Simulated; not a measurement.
All numbers below come from an electronic-structure code, DFT PBE, scalar-relativistic, plane waves, PAW. All cells share a 420 eV cutoff and Γ-centred k meshes spaced at most about 0.3 Å⁻¹ (about 0.25 or finer for metals, 2π included). No spin polarisation in the final relaxations.

All energies are static (0 K, no zero-point motion).

Compare these two cells of BP, each relaxed at this level.

1.

```xyz
12
Lattice="4.5566 0.0000 0.0000 -2.2783 3.9462 0.0000 0.0000 0.0000 8.5882" Properties=species:S:1:pos:R:3 pbc="T T T"
B     2.1916    2.1671    3.9705
B     1.5841    0.8144    6.8333
B     0.7809    2.9815    4.6177
B     3.0593    0.9647    1.1078
B    -0.6942    3.1317    7.4804
B    -0.0868    1.7791    1.7549
P     2.8671    0.8629    5.3192
P    -0.6862    2.9144    3.2690
P     0.0975    1.8947    6.1318
P     2.3758    2.0515    8.1819
P     1.5921    1.0318    2.4564
P     0.5887    3.0832    0.4063
```

2.

```xyz
6
Lattice="3.2789 0.0000 0.0000 -1.6395 2.8396 0.0000 0.0000 0.0000 6.9955" Properties=species:S:1:pos:R:3 pbc="T T T"
B    -0.8197    1.4198    2.3318
B     1.6395    0.0000    0.0000
B     0.8197    1.4198    4.6637
P     0.8197    1.4198    1.1659
P    -0.8197    1.4198    5.8296
P     1.6395    0.0000    3.4977
```

Question: Which is lower in energy, and by how much?

Answer: Cell 1 is lower, by 0.30 eV/atom. Cell 1 has space group P3_121 (No. 152), 12.9 Å³/atom and a gap of 1.74 eV on its mesh; cell 2 has space group P6_422 (No. 181), 10.9 Å³/atom and no gap. Counting P atoms around B (those within 1.25 times the shortest such distance or 1.15 times the sum of covalent radii), cell 1 has B 3 and cell 2 has B 4. Cell 1 holds B–B pairs (shortest 1.75 Å) and P–P pairs (shortest 2.22 Å); in cell 2 the shortest B–B distance is 2.85 Å and the shortest P–P distance is 2.85 Å. The lower one is the more open, so pressure narrows the difference. In cell 1, around B lie 1 B at 1.75 Å and 3 P at 1.97–1.99 Å; around P lie 3 B at 1.97–1.99 Å and 1 P at 2.22 Å. In cell 2, B is surrounded by 4 P at 2.01 Å; P is surrounded by 4 B at 2.01 Å. Both come from invented guesses. The part of the Crystallography Open Database at hand lists BP in space group No. 216, which no cell shown has.

Kohn–Sham gaps at this level usually fall short of measured ones.

Timing: of two of the runs behind this (PBE cell relaxation; inputs of 6 to 12 atoms), the shorter took 45 s of wall time and the longer 97 s, on one thread of Arm Neoverse N1 or Arm Neoverse V1. Launch command: `dft run input.yaml --threads 1 --pin off --max-ram 2560MiB --backend cpu --events-out ev --progress --plain --runs-dir out`. The hosts were shared, and the program was a development build.
